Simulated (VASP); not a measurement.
Runs of VASP 6.6.1 on MgIBr. The cell holds a slab with vacuum, 3 atoms: a = 3.685 Å, b = 3.685 Å, c = 32.000 Å, α = 90.00°, β = 90.00°, γ = 120.00°. The cell was built by a generator and needn't be a form met in nature.

```csv
task,cell,k mesh,smearing,gap on the mesh (eV),largest force (eV/Å)
single point,"P3m1, 125.43 Å³/atom",6 × 6 × 1,gaussian 0.1 eV,4.05,1.94
single point,"P3m1, 147.24 Å³/atom",9 × 9 × 1,gaussian 0.02 eV,3.55,0.01
relaxation of the atoms,"atoms relaxed from: strain along x +0.050, atoms relaxed",9 × 9 × 1,gaussian 0.02 eV,3.50,0.01
single point,"P3m1, 147.24 Å³/atom",6 × 6 × 1,gaussian 0.1 eV,3.55,0.01
single point,"strain along x +0.050, atoms relaxed",9 × 9 × 1,gaussian 0.02 eV,(a),0.01
```

Alike in all rows: level PBE+D3(BJ); potentials or basis VASP PAW PBE potentials, release 64 (Mg, Br, I); no spin polarisation; cutoff (eV) 520.

Fill in the values left out.

(a) 3.48.

Caveats: spin-orbit coupling is left out, which moves the levels of the heavy elements.

A k mesh can miss the band edges, and the runs leave out spin-orbit coupling on Br, I.

Wall times with 3 atoms in the input: PBE+D3(BJ) single point (4 runs), 83 s to 4.3 min each; PBE+D3(BJ) relaxation, 7.4 min. They ran on one MPI rank of Intel Xeon 6975P-C (Granite Rapids). Launch command: `mpirun -np 1 vasp_std > vasp.out`. Each time covers all that its run computed. The hosts were shared with other jobs, which can slow a run.
